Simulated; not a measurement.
Free-standing sheet of SnF$_{2}$ (a trial structure of the 1H type):

```yaml
crystal:
  lattice:
    - [3.62696, 0.00000, 0.00000]
    - [-1.81348, 3.14104, 0.00000]
    - [0.00000, 0.00000, 32.00000]
  periodic: [true, true, false]
  atoms:
    - { symbol: Sn, position: [0.00000, 0.00000, 0.50000] }
    - { symbol: F, position: [0.33333, 0.66667, 0.53987] }
    - { symbol: F, position: [0.33333, 0.66667, 0.46013] }
```

Computed with an electronic-structure code, DFT PBE+D3(BJ), scalar-relativistic, plane waves, PAW. Settings: cutoff 420 eV, Γ-centred mesh 9×9×1 on the computed 3-atom cell, Gaussian smearing of 0.02 eV; no spin polarisation. The sheet is isolated along c (Coulomb cut-off).

Without a field its gap is 2.51 eV.

**Question.** An external electric field is applied along +c with the atoms held. How do the gap, the energy and the largest force respond?

**Answer.**
```json
{"field (V/Å)": "-0.20", "gap": "2.51 eV", "ΔE (meV/cell)": "-3.8", "largest force (eV/Å)": "0.150"}
{"field (V/Å)": "+0.10", "gap": "2.51 eV", "ΔE (meV/cell)": "-0.9", "largest force (eV/Å)": "0.075"}
{"field (V/Å)": "+0.20", "gap": "2.51 eV", "ΔE (meV/cell)": "-3.8", "largest force (eV/Å)": "0.150"}
{"field (V/Å)": "+0.35", "gap": "2.51 eV", "ΔE (meV/cell)": "-11.5", "largest force (eV/Å)": "0.263"}
```

Wall times with 3 atoms in the input: PBE+D3(BJ) single point (4 runs), 17 to 19 s each; PBE+D3(BJ) cell relaxation, 40 s. They ran on one thread (processor not recorded). This isn't a like-for-like benchmark. The program was a development build.
